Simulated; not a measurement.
Level of theory: DFT PBE, scalar-relativistic, plane waves, PAW. All cells share a 420 eV cutoff and Γ-centred k meshes spaced at most about 0.3 Å⁻¹ (about 0.25 or finer for metals, 2π included). No spin polarisation.

These are static total energies at zero pressure.

Two forms of NbAl2B3 were relaxed alike.

1.

```
CELL_PARAMETERS angstrom
4.60719 0.00000 0.00000
-2.30359 3.98994 0.00000
0.00000 0.00000 3.53503
ATOMIC_POSITIONS crystal
Al 0.33333 0.66667 0.00000
Al 0.66667 0.33333 0.00000
Nb 0.00000 0.00000 0.00000
B 0.50000 0.00000 0.50000
B 0.50000 0.50000 0.50000
B 0.00000 0.50000 0.50000
```

2.

```
CELL_PARAMETERS angstrom
3.40459 0.00000 0.00000
-1.70229 2.94846 0.00000
0.00000 0.00000 7.59425
ATOMIC_POSITIONS crystal
Al 0.66667 0.33333 0.77992
Al 0.66667 0.33333 0.22008
Nb 0.00000 0.00000 0.50000
B 0.00000 0.00000 0.00000
B 0.33333 0.66667 0.50000
B 0.33333 0.66667 0.00000
```

Question: Which would you expect to be lower, and how large is the difference?

Answer: Cell 2 is lower, by 64 meV/atom. Cell 1 has space group P6/mmm (No. 191), 10.8 Å³/atom and no gap on its mesh; cell 2 has space group P-6m2 (No. 187), 12.7 Å³/atom and no gap. Counting B atoms around Al and Nb (those within 1.25 times the shortest such distance or 1.15 times the sum of covalent radii; a plus sign parts nearer from farther groups; the shortest distance is added where it is long for a bond), cell 1 has Nb 12, Al 6 and cell 2 has Nb 3, Al 6+3 from 2.6 Å. Cell 2 holds B–B nets (shortest 1.97 Å); in cell 1 the shortest B–B distance is 2.30 Å. The lower one is the more open, so pressure narrows the difference. Even the lower one lies +0.62 eV/atom against the reference forms of the elements (uncorrected), so neither is stable at this level. Both come from invented guesses. The lowest form computed isn't among them: it has space group Cmmm (No. 65), 10.9 Å³/atom and lies 0.50 eV/atom below the best shown.

Cells relaxed within their symmetry can be saddle points. Some types were kept out of the candidates beforehand, so the set may lack a known form.
